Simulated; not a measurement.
**Relaxing ScIr2**

The calculation used DFT PBE, scalar-relativistic, plane waves, PAW. Cutoff 420 eV, Γ-centred k mesh, Gaussian smearing, no spin polarisation in the final step.

The start puts ScIr2 on the cadmium chloride structure type (R-3m, No. 166), with Sc in place of Cd, Ir in place of Cl, at a guessed volume.

```yaml
crystal:
  lattice:
    - [1.68990, 0.97567, 5.10394]
    - [-1.68990, 0.97567, 5.10394]
    - [0.00000, -1.95133, 5.10394]
  atoms:
    - { symbol: Sc, position: [0.00000, 0.00000, 0.00000] }
    - { symbol: Ir, position: [0.75000, 0.75000, 0.75000] }
    - { symbol: Ir, position: [0.25000, 0.25000, 0.25000] }
```

Cell and atoms relax at zero pressure; the relaxation can't lower the symmetry of the start. After a coarse first stage the cell is made exact in the group found at 0.06 Å.

The zero of energy is the elements' standard structures at the same level; no fitted shifts are applied.

(1) Describe the relaxed structure.

(2) What are its volume, energy, density and gap?

Results:

(1) It keeps R-3m (No. 166), but not the shape of the type it started on. Conventional cell: a = 2.907 Å, c = 19.740 Å. Sc is coordinated by 6 Ir at 2.74 Å and 6 Sc at 2.91 Å; Ir has 3 Sc at 2.74 Å and 9 Ir at 2.82–2.91 Å.

```xyz
3
Lattice="1.4536 0.8392 6.5800 -1.4536 0.8392 6.5800 0.0000 -1.6785 6.5800" Properties=species:S:1:pos:R:3 pbc="T T T"
Sc    0.0000    0.0000    0.0000
Ir    0.0000    0.0000   15.3200
Ir    0.0000    0.0000    4.4200
```

(2) The volume per atom is 16.05 Å³, the density is 14.80 g/cm³ and the energy over the elements is -0.27 eV/atom. The gap on the 18×18×18 mesh is 0 eV (a metal).

The final run used a 18×18×18 mesh on its 3-atom cell and 0.10 eV smearing. For metals, differences of a few meV/atom aren't resolved. Spin–orbit coupling is left out. A structure relaxed within its symmetry needn't be a true minimum.

Cost: 3 runs of about 4.3 core-minutes in all, on Intel Xeon Platinum 8375C (Ice Lake) (shared hosts).